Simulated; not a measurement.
# In2PtSe5: start and end of a relaxation

This trial cell of In2PtSe5 was written down by chemical analogy (Cmcm, No. 63). Its size is a guess.

start.xyz

```xyz
16
Lattice="2.4000 -6.3500 0.0000 2.4000 6.3500 0.0000 0.0000 0.0000 12.9800" Properties=species:S:1:pos:R:3 pbc="T T T"
In    2.4000   -4.6355    5.7112
In    2.4000   -4.6355    0.7788
In    2.4000    4.6355   12.2012
In    2.4000    4.6355    7.2688
Pt    2.4000    3.9370    3.2450
Pt    2.4000   -3.9370    9.7350
Se    2.4000    5.7404    4.9713
Se    2.4000    5.7404    1.5187
Se    2.4000    2.4003    5.5684
Se    2.4000    2.4003    0.9216
Se    2.4000   -5.7404   11.4613
Se    2.4000   -5.7404    8.0087
Se    2.4000   -2.4003   12.0584
Se    2.4000   -2.4003    7.4116
Se    2.4000   -3.3020    3.2450
Se    2.4000    3.3020    9.7350
```

Method: DFT PBE, scalar-relativistic, plane waves, PAW. Cutoff 420 eV, Gaussian smearing, Γ-centred meshes. Cell and atoms relax first on a coarse mesh, the cell is then made exact in the group found at 0.06 to 0.08 Å, and last on a converged mesh; the steps can't lower the symmetry of their start. No spin polarisation.

end.xyz

```xyz
16
Lattice="2.6999 -6.7832 0.0000 2.6999 6.7832 0.0000 0.0000 0.0000 12.3398" Properties=species:S:1:pos:R:3 pbc="T T T"
In    2.6999   -4.6288    5.4056
In    2.6999   -4.6288    0.7643
In    2.6999    4.6288   11.5755
In    2.6999    4.6288    6.9342
Pt    2.6999    4.2031    3.0850
Pt    2.6999   -4.2031    9.2549
Se    2.6999    6.0567    4.7219
Se    2.6999    6.0567    1.4480
Se    2.6999    2.5359    4.9659
Se    2.6999    2.5359    1.2040
Se    2.6999   -6.0567   10.8918
Se    2.6999   -6.0567    7.6179
Se    2.6999   -2.5359   11.1358
Se    2.6999   -2.5359    7.3739
Se    2.6999   -3.0577    3.0850
Se    2.6999    3.0577    9.2549
```

The symmetry stays Cmcm (No. 63). The volume per atom grows by 14.2 %, from 24.7 to 28.2 Å³. The shortest distance goes from 2.44 Å (In–Se) to 2.47 Å (Pt–Se).

| Property | Result |
| --- | --- |
| Volume per atom | 28.25 Å³ |
| Density | 6.02 g/cm³ |
| Energy over the elements | −0.29 eV/atom |
| Gap on the 6×6×4 mesh of the 16-atom cell | 0 eV (a metal) |

The zero of energy is the elements' standard structures at the same level; no fitted shifts are applied.

The last run used Gaussian smearing of 0.10 eV. Spin–orbit coupling, which can matter for Pt, is left out. The cell is a metal run without spin; a magnetic state may lie lower. The reference form of Se is held partly by dispersion forces, which this level lacks. A structure relaxed within its symmetry needn't be a true minimum. Another cell of the same search, in P3m1, lies 146 meV/atom lower, so this cell isn't the stable form at this level.

Wall times, where recorded: PBE single point (2 runs, 16 atoms), 2.3 min each; PBE cell relaxation (3 runs, 8 to 16 atoms), 1.7 to 10 min each. They ran on one thread of Intel Xeon 6975P-C (Granite Rapids). Launch command: `dft run input.yaml --threads 1 --pin off --max-ram 2560MiB --backend cpu --events-out ev --progress --plain --runs-dir out`. The times give a sense of scale, and aren't a controlled comparison. The hosts were shared, and the program was a development build.
